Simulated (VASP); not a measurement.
# Mg: saddle point by the improved dimer method

Mg, defect, 15 atoms in the cell. PBE, improved dimer method; PAW potentials Mg (PBE set).

Path: a Mg atom hops into a neighbouring Mg vacancy; Atoms free in the vibrations (from 0): 1, 2, 3, 8, 9.

## Input

INCAR.step1:
```
SYSTEM = Mg
ALGO     = Normal         ! electronic algorithm
EDIFF    = 1E-7           ! SCF threshold, eV
EDIFFG   = -0.005         ! ionic threshold
ENCUT    = 200            ! plane-wave cutoff, eV
IBRION   = 2              ! ionic algorithm
ISIF     = 2              ! what is computed and relaxed
ISMEAR   = 1              ! smearing method
ISYM     = 0            
KPAR     = 4            
LASPH    = .True.         ! aspherical terms in the spheres
LCHARG   = .False.        ! write CHGCAR
LREAL    = .False.        ! projectors in reciprocal space
LWAVE    = .False.        ! write WAVECAR
NELM     = 100            ! most SCF steps
NSW      = 100            ! ionic steps
POTIM    = 0.5            ! step
PREC     = Accurate       ! precision mode
SIGMA    = 0.1            ! smearing width, eV
```

INCAR.step2, as INCAR.step1 but for:
```
- EDIFF = 1E-7
- EDIFFG = -0.005
+ EDIFF = 1E-6
+ EDIFFG = -0.02
```

INCAR.step3, as INCAR.step2 but for:
```
- IBRION = 2
- ISIF = 2
- NSW = 100
- POTIM = 0.5
+ IBRION = 44
+ NSW = 300
```

INCAR.step4, as INCAR.step3 but for:
```
- EDIFF = 1E-6
- EDIFFG = -0.02
- IBRION = 44
- NSW = 300
+ EDIFF = 1E-7
+ IBRION = 5
+ NFREE = 2
+ NSW = 1
+ POTIM = 0.015
```

KPOINTS:
```
k-points
0
Gamma
  3 3 3
```

POSCAR.step1:
```
Mg
1.0
    7.3439665200      0.0000000000      0.0000000000
    0.0000000000      7.3439665200      0.0000000000
    0.0000000000      0.0000000000      6.7176160800
Mg
15
Direct
    0.5000000000      0.0000000000      0.0000000000
    0.0000000000      0.5000000000      0.0000000000
    0.0000000000      0.0000000000      0.5000000000
    0.2500000000      0.2500000000      0.2500000000
    0.5000000000      0.5000000000      0.0000000000
    0.5000000000      0.0000000000      0.5000000000
    0.7500000000      0.2500000000      0.2500000000
    0.0000000000      0.5000000000      0.5000000000
    0.2500000000      0.7500000000      0.2500000000
    0.2500000000      0.2500000000      0.7500000000
    0.5000000000      0.5000000000      0.5000000000
    0.7500000000      0.7500000000      0.2500000000
    0.7500000000      0.2500000000      0.7500000000
    0.2500000000      0.7500000000      0.7500000000
    0.7500000000      0.7500000000      0.7500000000
```

POSCAR.step2:
```
Mg
1.0
    7.3439665200      0.0000000000      0.0000000000
    0.0000000000      7.3439665200      0.0000000000
    0.0000000000      0.0000000000      6.7176160800
Mg
15
Direct
    0.5000000000      0.0000000000      0.0000000000
    0.0000000000      0.5000000000      0.0000000000
    0.0000000000      0.0000000000      0.5000000000
    0.0000000000      0.0000000000      0.0000000000
    0.5000000000      0.5000000000      0.0000000000
    0.5000000000      0.0000000000      0.5000000000
    0.7500000000      0.2500000000      0.2500000000
    0.0000000000      0.5000000000      0.5000000000
    0.2500000000      0.7500000000      0.2500000000
    0.2500000000      0.2500000000      0.7500000000
    0.5000000000      0.5000000000      0.5000000000
    0.7500000000      0.7500000000      0.2500000000
    0.7500000000      0.2500000000      0.7500000000
    0.2500000000      0.7500000000      0.7500000000
    0.7500000000      0.7500000000      0.7500000000
```

POSCAR.step3:
```
Mg                                      
1.0
    7.3439665200      0.0000000000      0.0000000000
    0.0000000000      7.3439665200      0.0000000000
    0.0000000000      0.0000000000      6.7176160800
Mg
15
Direct
    0.5094143987      1.0058504574      0.0133724045
    0.0112641272      0.5026235911      1.0114857351
    0.0073092665      0.0121787367      0.5019631005
    0.1423830833      0.1339483864      0.1322812650
    0.5030902873      0.5020369971      1.0089861697
    0.5027920412      0.0141228610      0.5038288121
    0.7654184890      0.2533123413      0.2546090785
    0.0170201236      0.5053408031      0.5030348543
    0.2533585407      0.7642822297      0.2602980880
    0.2531222058      0.2531931771      0.7651139485
    0.5014422021      0.5030618489      0.5071665809
    0.7643906766      0.7630594287      0.2565319225
    0.7551081953      0.2566378128      0.7592727152
    0.2493122726      0.7635630508      0.7642155091
    0.7615989545      0.7598788017      0.7622075989

    0.0202565118      0.0672904922      0.0582709892
    0.0672904146      0.0202564332      0.0582709941
    0.0672903915      0.0672904960      0.0218093169
   -0.5657955783     -0.5657954568     -0.5240896228
    0.0202565672      0.0202564556      0.0582709538
    0.0202565377      0.0672905061      0.0218092800
    0.0202572975      0.0672896431      0.0582815326
    0.0672904376      0.0202564656      0.0218092734
    0.0672896241      0.0202572997      0.0582815271
    0.0672896250      0.0672896411      0.0217987578
    0.0202565460      0.0202564425      0.0218092759
    0.0202573352      0.0202573104      0.0582815215
    0.0202573276      0.0672896657      0.0217987440
    0.0672896456      0.0202573162      0.0217987434
    0.0202573169      0.0202572891      0.0217987131
```

POSCAR.step4:
```
Mg
1.0
    7.3439665200      0.0000000000      0.0000000000
    0.0000000000      7.3439665200      0.0000000000
    0.0000000000      0.0000000000      6.7176160800
Mg
15
Selective dynamics
Direct
    0.5089569617      0.0116335949      0.0099948518  F F F
    0.0175324666      0.5059086990      0.0069561774  T T T
    0.0009464054      0.0070860480      0.5291156494  T T T
    0.1317819762      0.1317129725      0.1322039283  T T T
    0.4877102421      0.4926848679      0.0231187539  F F F
    0.5086912346      0.0051909052      0.4995935662  F F F
    0.7571819744      0.2543537771      0.2579419818  F F F
    0.0105779670      0.5017073901      0.4994873586  F F F
    0.2492388788      0.7598307260      0.2603706442  T T T
    0.2654946866      0.2588912538      0.7378396633  T T T
    0.5089182252      0.5127739707      0.4990325266  F F F
    0.7786688662      0.7728731497      0.2446714265  F F F
    0.7581039849      0.2608566902      0.7680215330  F F F
    0.2557881961      0.7647379775      0.7676742838  F F F
    0.7574327987      0.7528485014      0.7683454382  F F F
```

POSCAR.step5:
```
Mg
1.0
    7.3439665200      0.0000000000      0.0000000000
    0.0000000000      7.3439665200      0.0000000000
    0.0000000000      0.0000000000      6.7176160800
Mg
15
Selective dynamics
Direct
    0.5000000009      0.9999999990      0.0000000004  F F F
    0.0000000004      0.5000000030      0.9999999993  T T T
    0.0000000001      0.0000000008      0.5000000000  T T T
    0.2410462636      0.2410462577      0.2424070258  T T T
    0.4999999998      0.5000000006      0.9999999999  F F F
    0.5000000001      0.0000000028      0.4999999995  F F F
    0.7589537385      0.2410462667      0.2424070368  F F F
    0.0000000008      0.4999999992      0.5000000007  F F F
    0.2410462735      0.7589537409      0.2424070398  T T T
    0.2410462722      0.2410462661      0.7575929581  T T T
    0.4999999994      0.4999999970      0.5000000000  F F F
    0.7589537249      0.7589537333      0.2424070439  F F F
    0.7589537284      0.2410462586      0.7575929616  F F F
    0.2410462640      0.7589537325      0.7575929616  F F F
    0.7589537334      0.7589537418      0.7575929725  F F F
```

Commands (each step's output is kept before the next begins):
```
cat potpaw_PBE.64/Mg/POTCAR > POTCAR
cp INCAR.step1 INCAR
cp POSCAR.step1 POSCAR
mpirun -np 4 vasp_std > vasp.out
cp INCAR.step2 INCAR
cp POSCAR.step2 POSCAR
mpirun -np 4 vasp_std > vasp.out
# the block under the positions in POSCAR is the starting axis: the straight line between the two relaxed ends
cp INCAR.step3 INCAR
cp POSCAR.step3 POSCAR
mpirun -np 4 vasp_std > vasp.out
# POSCAR: the saddle point
cp INCAR.step4 INCAR
cp POSCAR.step4 POSCAR
mpirun -np 4 vasp_std > vasp.out
# POSCAR: the relaxed minimum
cp POSCAR.step5 POSCAR
mpirun -np 4 vasp_std > vasp.out
```

## Result

- Barrier (eV): 0.292
- Barrier with zero-point energies (eV): 0.293
- Imaginary frequency (cm⁻¹): 91
- Imaginary modes at the saddle: 1
- Attempt frequency (THz): 1.6
- Force evaluations of the dimer: 45
- Largest force left (eV/Å): 0.0183

Vibrations (cm⁻¹; a negative value is imaginary):

| Mode | Minimum | Saddle |
|---|---|---|
| 1 | 229 | 262 |
| 2 | 222 | 236 |
| 3 | 214 | 227 |
| 4 | 207 | 216 |
| 5 | 201 | 192 |
| 6 | 196 | 188 |
| 7 | 169 | 183 |
| 8 | 166 | 180 |
| 9 | 160 | 165 |
| 10 | 154 | 144 |
| 11 | 133 | 143 |
| 12 | 126 | 141 |
| 13 | 117 | 131 |
| 14 | 107 | 113 |
| 15 | 104 | -91 |

Harmonic rate, classical:

| Temperature (K) | Jumps per second |
|---|---|
| 300 | 1.9e+07 |
| 600 | 5.5e+09 |

The cell is Mg (16 atoms) with one Mg atom missing.

The host is body-centred Mg, which isn't the element's stable structure.

Limits: the cell holds 15 atoms, so the vacancy or interstitial meets its own images and the barrier isn't that of a lone defect; the attempt frequency counts five atoms alone, the hopping one and four around it, while all others are held.

VASP 6.6.1 took 956 s on 4 cores (Intel Xeon Platinum 8488C (Sapphire Rapids)), a shared host.
